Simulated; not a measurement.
The cell is SnS built on the rocksalt prototype; cell and atoms were relaxed with r2SCAN. It is cubic, Fm-3m (No. 225); a = 5.807 Å in the conventional setting, 24.48 Å³ an atom. Around Sn lie 6 S at 2.90 Å; around S lie 6 Sn at 2.90 Å.

```
Sn S
1.0
     0.00000    2.90356    2.90356
     2.90356    0.00000    2.90356
     2.90356    2.90356    0.00000
Sn S
1 1
Direct
  0.00000 0.00000 0.00000
  0.50000 0.50000 0.50000
```

3 runs of the program on this cell differ in the functional (and in the settings that go with it). Levels are in eV from each run's valence top; v1 is the last filled band, c1 the first empty one.

Run A, mean stress -3.6 GPa (compression positive):
```
point      v5     v3     v1    c1    c2    c3
    Γ  -14.04  -2.65  -2.65  4.58  4.58  4.58
    X  -12.56  -5.95  -4.05  2.86  5.23  5.23
    U  -12.56  -5.52  -2.72  2.92  3.52  4.75
    L  -12.90  -2.42  -0.20  0.46  1.25  1.25
```

Run B, mean stress +1.1 GPa (compression positive):
```
point      v5     v3     v1    c1    c2    c3
    Γ  -14.13  -2.73  -2.73  4.67  4.67  4.67
    X  -12.70  -5.97  -4.11  2.89  5.30  5.30
    U  -12.70  -5.55  -2.71  2.95  3.56  4.79
    L  -13.03  -2.51  -0.13  0.49  1.31  1.31
```

Run C, mean stress +8.6 GPa (compression positive):
```
point      v5     v3     v1    c1     c2     c3
    Γ  -21.82  -5.63  -5.63  9.93   9.93   9.93
    X  -19.87  -9.20  -7.48  6.99  10.86  10.86
    U  -19.88  -9.47  -4.75  7.36   8.23  10.14
    L  -20.35  -5.36   0.00  3.59   5.12   5.12
```

Question: Match the runs to LDA, PBE, Hartree-Fock.

Answer: A is LDA, B is PBE, C is Hartree-Fock. In order of the gap: LDA 0.03, PBE 0.18, Hartree-Fock 3.59 eV.

These are computed values for a spin-unpolarised cell that may be hypothetical; none is a measurement.

Spin-orbit coupling is left out.

The stress of a hybrid is loosely converged in these runs.

Gaps or overlaps of about a tenth of an eV are at the limit of these meshes: between the points read a gap can be smaller or closed.

The meshes of the hybrids are coarse, so their gaps aren't converged to the digits shown.

Time and hardware: 5 timed runs behind this (inputs of 2 atoms) took 0.8 to 64 s of wall time each (median 4.2 s), on 2 threads of Arm Neoverse V2. Among them: LDA single point, 0.8 s; PBE band structure, 1.1 s; PBE relaxation, 4.2 s; r2SCAN relaxation, 6.6 s. Launch command: `dft run input.yaml --threads 2 --pin off --max-ram 2211MiB --backend cpu --events-out ev --progress --plain --runs-dir out`. Each time covers all that its run computed. The hosts were shared, and the program was a development build.
